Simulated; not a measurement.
# Candidate structures of TiBr2

All numbers below come from an electronic-structure code, DFT, PBE, all-electron LAPW, scalar-relativistic.

Each cell is taken as listed (from a database or a relaxation; residual pressures are under 0.6 GPa and forces under 0.08 eV/Å), on meshes of about 0.2 Å⁻¹ spacing; energies are extrapolated to zero smearing, with no zero-point or thermal terms. Other structures, the observed one among them, may be missing from this set and lie lower. No run is spin-polarised.

(1) Order the structures by energy per atom, lowest first, and give the differences.
A.
```
Ti Br
1.0
     6.49447    0.00000    0.00000
     0.00000    6.49447    0.00000
     0.00000    0.00000    3.47699
Ti Br
2 4
Direct
  0.00000 0.00000 0.00000
  0.50000 0.50000 0.50000
  0.28704 0.28704 0.00000
  0.71296 0.71296 0.00000
  0.78704 0.21296 0.50000
  0.21296 0.78704 0.50000
```
(rutile type, relaxed by us; 5×5×8 mesh on the primitive cell, smearing 0.03 eV, P = 0.0 GPa)
B.
```
Ti Br
1.0
     0.00000    3.28931    3.28931
     3.28931    0.00000    3.28931
     3.28931    3.28931    0.00000
Ti Br
1 2
Direct
  0.00000 0.00000 0.00000
  0.25000 0.25000 0.25000
  0.75000 0.75000 0.75000
```
(fluorite type, relaxed by us; 12×12×12 mesh on the primitive cell, smearing 0.05 eV, P = 0.0 GPa)

Answers

(1) A (0 meV/atom), B (375 meV/atom).

Of two timed runs behind this (inputs of 3 to 6 atoms), the shorter took 65 s of wall time and the longer 2 min, on 1 to 2 threads of Arm Neoverse V1 (where recorded). Launch command of the longer: `dft run input.yaml --threads 2 --pin off --max-ram 5120MiB --backend cpu --events-out ev --progress --plain --runs-dir out`. Some hosts were shared, so the times are rough. The program was a development build.
